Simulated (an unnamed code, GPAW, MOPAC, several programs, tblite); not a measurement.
## What each method gives for SiGeHH (chair-type functionalised monolayer)

A free-standing chair-type functionalised monolayer of SiGeHH, relaxed with r2SCAN in the unnamed code, was computed with several methods. In-plane lattice: a = 3.934 Å, b = 3.934 Å, γ = 120.0°; thickness between the outer nuclei 3.75 Å. Around Si lie 1 H at 1.49 Å and 3 Ge at 2.38 Å; around Ge lie 1 H at 1.53 Å and 3 Si at 2.38 Å; around H lie 1 Si at 1.49 Å; around H lie 1 Ge at 1.53 Å. Spin-unpolarised throughout. Whether this structure exists isn't addressed.

```
Si Ge H
1.0
     3.93426    0.00000    0.00000
    -1.96713    3.40717    0.00000
     0.00000    0.00000   31.10520
Si Ge H
1 1 2
Direct
  0.33333 0.66667 0.33265
  0.66667 0.33333 0.30942
  0.33333 0.66667 0.38057
  0.66667 0.33333 0.26011
```
The sheet repeats along a and b alone.

Gaps and times are for a single point on this cell. Times are rough, from shared hosts (AMD EPYC 9R14), and each method has its own mesh and cell size. PM6 (MOPAC): levels, charges or heat of formation failed a check of plausibility, so no values are given. PM6 (MOPAC), PM7 (MOPAC), GFN1-xTB (tblite), GFN2-xTB (tblite) treat a cluster of cells at its zone centre, which samples few k points: where these miss a band edge, the gap comes out too large for that reason alone. Gaps from k meshes are read at a limited set of points (mesh, symmetry points, PBE's band edges), so each method's own least gap may be somewhat smaller. xTB and the PM methods were fitted mostly to molecules, and can miss a solid's gap by electronvolts. Minimal bases can be far off for gaps. GLLB-SC's gap includes the derivative discontinuity. d marks a direct gap, i an indirect one (no mark: not told apart).

```tsv
method	kind	gap (eV)	atoms computed	processor time
PM7 (MOPAC)	semi-empirical	6.31	36	–
PM6 (MOPAC)	semi-empirical	–	36	–
GFN1-xTB (tblite)	tight binding	1.64	36	–
GFN2-xTB (tblite)	tight binding	2.22	36	–
light PBE (260 eV and a coarse mesh)	light plane-wave	1.92 d	4	2.5 s
PBE/single zeta (GPAW)	small basis	2.19 d	4	–
PBE	semilocal	1.93 d	4	9.4 s
GLLB-SC (GPAW)	model potential	3.01	4	–
r2SCAN	semilocal	2.26 d	4	22 s
```

Against r2SCAN (2.26 eV) and with closed or daggered gaps left aside, the nearest gap at the points sampled is that of GFN2-xTB (tblite) (-0.04 eV) and the farthest that of PM7 (MOPAC) (+4.05 eV). r2SCAN is only a yardstick of convenience: semilocal gaps usually lie below measured ones, which GLLB-SC and hybrids aim to mend.

The runs are scalar-relativistic, without spin-orbit coupling.
